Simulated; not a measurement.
All numbers below come from an electronic-structure code, DFT PBE, scalar-relativistic, plane waves, PAW. Settings: cutoff 420 eV, Γ-centred meshes spaced at most about 0.3 Å⁻¹, and about 0.25 Å⁻¹ or finer for metals (2π included), Gaussian smearing. No spin polarisation.

Temperature and zero-point effects are left out.

Compare these two cells of Zn2S, each relaxed at this level.

A.

```
CELL_PARAMETERS angstrom
7.07300 0.00000 0.00000
-3.53650 6.12540 0.00000
0.00000 0.00000 3.67003
ATOMIC_POSITIONS crystal
Zn 0.27724 0.00000 0.00000
Zn 0.72276 0.72276 0.00000
Zn 0.00000 0.27724 0.00000
Zn 0.58586 0.00000 0.50000
Zn 0.41414 0.41414 0.50000
Zn 0.00000 0.58586 0.50000
S 0.33333 0.66667 0.00000
S 0.66667 0.33333 0.00000
S 0.00000 0.00000 0.50000
```

B.

```
CELL_PARAMETERS angstrom
0.00000 3.09108 3.09108
3.09108 0.00000 3.09108
3.09108 3.09108 0.00000
ATOMIC_POSITIONS crystal
Zn 0.25000 0.25000 0.25000
Zn 0.75000 0.75000 0.75000
S 0.50000 0.50000 0.50000
```

Question: Which would you expect to be lower, and how large is the difference?

Answer: A is lower, by 19 meV/atom. A has space group P-62m (No. 189), 17.7 Å³/atom and no gap on its mesh; B has the anti-fluorite type, space group Fm-3m (No. 225), 19.7 Å³/atom and no gap. Counting S atoms around Zn (those within 1.25 times the shortest such distance or 1.15 times the sum of covalent radii; the shortest distance is added where it is long for a bond; a slash parts the counts of unlike sites), A has Zn 4/5 from 2.8 Å and B has Zn 4. The denser one is the lower, and pressure would at first widen the difference. Even the lower one lies +0.12 eV/atom against the reference forms of the elements (uncorrected), so neither is stable at this level. Both come from invented guesses. The lowest form computed isn't among them: it has space group P3_121 (No. 152), 26.9 Å³/atom and lies 0.35 eV/atom below the best shown.

For metals, differences of a few meV/atom aren't resolved. Cells relaxed within their symmetry can be saddle points. Some candidate types were left out of the draw beforehand, so a known form may be missing.
